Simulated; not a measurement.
A plane-wave DFT run (scalar-relativistic PAW potentials unless the input names others): input and command.

```yaml
crystal:
  lattice:
    - [-2.3918439674, 2.3918439674, 5.1527383376]
    - [2.3918439674, -2.3918439674, 5.1527383376]
    - [2.3918439674, 2.3918439674, -5.1527383376]
  atoms:
    - { symbol: Ca, position: [0.5, 0.5, 0.0] }
    - { symbol: Ca, position: [0.25, 0.75, 0.5] }
    - { symbol: Ca, position: [0.75, 0.25, 0.5] }
    - { symbol: Pd, position: [0.0, 0.0, 0.0] }
basis:
  ecutwfc: 420
kpoints:
  mp_grid: { grid: [14, 14, 14] }
hamiltonian:
  xc: pbe
scf:
  occupations: { method: gaussian, width: 0.1 }
  max_iter: 50
output:
  forces: true
  eigenvalues: true
  stress: true
total_charge: 4
```

```bash
dft run input.yaml --threads 1 --pin off --max-ram 2560MiB --backend cpu --events-out ev --progress --plain --runs-dir out
```

Abridged log:
```
Basis set: ecut = 420 eV, 2313 PW (Γ), exchange–correlation on 90×90×90 points (8 copies of the dense FFT grid, shifted against one another)
Bands: 27, of which v1, the nominal top of the filled ones, is band 22 counted from 1 (21 counted from 0)
Symmetry: 16 space group operations
k-points: 244 of 2744
SCF iter   1: F=—  HF=-12491.494880 eV  |F-HF|=—  |Δ(HF+E_count)|=         —  Δρ=2.63e-1  dr2=1.03e2  ethr=1.77e-3  ⟨swp⟩=8.5  Hψ=38427  notcnv=0
SCF iter   2: F=—  HF=-12461.343408 eV  |F-HF|=—  |Δ(HF+E_count)|=    3.02e1  Δρ=2.49e-1  dr2=1.38e2  ethr=1.77e-3  ⟨swp⟩=10.4  Hψ=33404  notcnv=0  defer=318
SCF iter   3: F=—  HF=-12462.106431 eV  |F-HF|=—  |Δ(HF+E_count)|=   7.63e-1  Δρ=1.18e-1  dr2=2.88e1  ethr=1.77e-3  ⟨swp⟩=7.5  Hψ=26106  notcnv=0  defer=48
SCF iter   4: F=—  HF=-12455.437719 eV  |F-HF|=—  |Δ(HF+E_count)|=    6.67e0  Δρ=4.17e-2  dr2=4.79e0  ethr=1.77e-3  ⟨swp⟩=4.1  Hψ=18022  notcnv=0  defer=227
SCF iter   5: F=—  HF=-12454.683772 eV  |F-HF|=—  |Δ(HF+E_count)|=   7.54e-1  Δρ=9.14e-3  dr2=2.26e-1  ethr=1.77e-3  ⟨swp⟩=4.8  Hψ=15007  notcnv=0  defer=203
SCF iter   6: F=—  HF=-12454.679087 eV  |F-HF|=—  |Δ(HF+E_count)|=   4.68e-3  Δρ=6.89e-3  dr2=9.44e-2  ethr=5.14e-4  ⟨swp⟩=2.6  Hψ=10984  notcnv=0  defer=175
SCF iter   7: F=—  HF=-12454.673530 eV  |F-HF|=—  |Δ(HF+E_count)|=   5.56e-3  Δρ=2.27e-3  dr2=1.29e-2  ethr=2.15e-4  ⟨swp⟩=2.1  Hψ=8077  notcnv=0  defer=164
SCF iter   8: F=—  HF=-12454.673181 eV  |F-HF|=—  |Δ(HF+E_count)|=   3.49e-4  Δρ=1.43e-3  dr2=5.48e-3  ethr=2.92e-5  ⟨swp⟩=1.4  Hψ=6668  notcnv=0  defer=162
SCF iter   9: F=—  HF=-12454.672820 eV  |F-HF|=—  |Δ(HF+E_count)|=   3.60e-4  Δρ=5.05e-4  dr2=8.68e-4  ethr=1.25e-5  ⟨swp⟩=1.3  Hψ=6648  notcnv=0  defer=162
SCF iter  10: F=—  HF=-12454.672727 eV  |F-HF|=—  |Δ(HF+E_count)|=   9.35e-5  Δρ=1.58e-4  dr2=7.04e-5  ethr=1.97e-6  ⟨swp⟩=1.7  Hψ=7013  notcnv=0  defer=162
SCF iter  11: F=—  HF=-12454.672710 eV  |F-HF|=—  |Δ(HF+E_count)|=   1.67e-5  Δρ=3.31e-5  dr2=3.62e-6  ethr=1.60e-7  ⟨swp⟩=2.0  Hψ=7760  notcnv=0  defer=162
SCF iter  12: F=-12454.672710 eV  HF=-12454.672710 eV  |F-HF|=1.37e-8  |Δ(HF+E_count)|=   2.76e-7  Δρ=5.02e-6  dr2=4.87e-8  ethr=2.27e-10  ⟨swp⟩=11.3  Hψ=41942  notcnv=0
SCF 1 converged in 12 iterations: F = -12454.672710 eV  dr2 = 4.87e-8
SCF converged after 12 iterations
Free energy (F): -12454.672710 eV
Harris-Foulkes:  -12454.672710 eV  (|F-HF|=1.37e-8)
Internal energy: -12454.663113 eV  (E = F + TS)
E sigma→0 (E₀):  -12454.667911 eV
Entropy (-TS):   -0.009597 eV (-2.399 meV/atom)
Fermi energy:    7.115255 eV
--- Forces (eV/Å), atoms counted from 1 ---
  atom   1  Ca     0.00000000     0.00000000     0.00000000
  atom   2  Ca     0.00000000     0.00000000     0.00000000
  atom   3  Ca     0.00000000     0.00000000     0.00000000
  atom   4  Pd     0.00000000     0.00000000     0.00000000
--- Stress (GPa, compression-positive) ---
       21.885175       0.000000       0.000000
        0.000000      21.885175       0.000000
        0.000000       0.000000      18.397984
  P = ⅓ Tr σ = 20.7228 GPa (207.228 kbar)
```

Problem. Find the fault.

Solution. The fault is a net charge on a solid that should be neutral, 4 electrons a cell too few, offset by a uniform background, so that energy and pressure hang on that convention (total_charge: not typed → 4, the first being the value of the sound run). Setting it back cures it. The run converged all the same, with a total energy on another zero, pressure 20.72 GPa (with the neutralising background of the charged cell), largest force 0.000 eV/Å, no gap on the mesh, so convergence alone doesn't show that an input is right. A reference run on usual settings, whose relaxation ended at this geometry, converged, and the end of its own relaxation has pressure 0.00 GPa, largest force 0.000 eV/Å, no gap on the mesh.

The run took 57 s on 1 thread of Arm Neoverse V2 (shared host), peak memory 0.77 GiB.